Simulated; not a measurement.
Computed with an electronic-structure code, DFT PBE, scalar-relativistic, plane waves, PAW. Settings: cutoff 420 eV, Γ-centred meshes spaced at most about 0.3 Å⁻¹, and about 0.25 Å⁻¹ or finer for metals (2π included), Gaussian smearing. No spin polarisation.

Temperature and zero-point effects are left out.

Two forms of GaSbTe₄ were relaxed alike.

A.

```xyz
6
Lattice="4.8295 -4.9414 0.0000 4.8295 4.9414 0.0000 0.0000 0.0000 4.2759" Properties=species:S:1:pos:R:3 pbc="T T T"
Ga    0.0000    0.0000    2.1379
Sb    4.8295    0.0000    0.0000
Te    7.8578    0.0000    0.0000
Te    4.8295   -2.0951    2.1379
Te    1.8011    0.0000    0.0000
Te    4.8295    2.0951    2.1379
```

B.

```xyz
6
Lattice="4.2251 0.0000 0.0000 0.0000 4.2251 0.0000 0.0000 0.0000 12.0723" Properties=species:S:1:pos:R:3 pbc="T T T"
Ga    0.0000    0.0000    0.0000
Sb    2.1126    2.1126    6.0362
Te    2.1126    2.1126    0.0000
Te    2.1126    2.1126    9.0994
Te    2.1126    2.1126    2.9729
Te    0.0000    0.0000    6.0362
```

Problem. Which would you expect to be lower, and how large is the difference?

Solution. A is lower, by 115 meV/atom. A has Ga and Sb ordered on rutile sites, space group Cmmm (No. 65), 34.0 Å³/atom and no gap on its mesh; B has space group P4/mmm (No. 123), 35.9 Å³/atom and no gap. Counting Sb or Te atoms around Ga (for each partner element, those within 1.25 times its shortest distance or 1.15 times the sum of covalent radii, where it is the nearest in units of that sum or under 1.3), A has Ga 6 and B has Ga 4. B holds Te–Te units of three or more atoms (shortest 2.97 Å); in A the shortest Te–Te distance is 3.60 Å. The denser one is the lower, and pressure would at first widen the difference. Even the lower one lies +0.14 eV/atom against the reference forms of the elements (uncorrected), so neither is stable at this level. Both come from invented guesses. The lowest form computed isn't among them: it has space group P4/mmm (No. 123), 33.5 Å³/atom and lies 13 meV/atom below the best shown.

Spin–orbit coupling, which can matter for Sb and Te, is left out. Cells relaxed within their symmetry can be saddle points. Some types were kept out of the candidates beforehand, so the set may lack a known form.
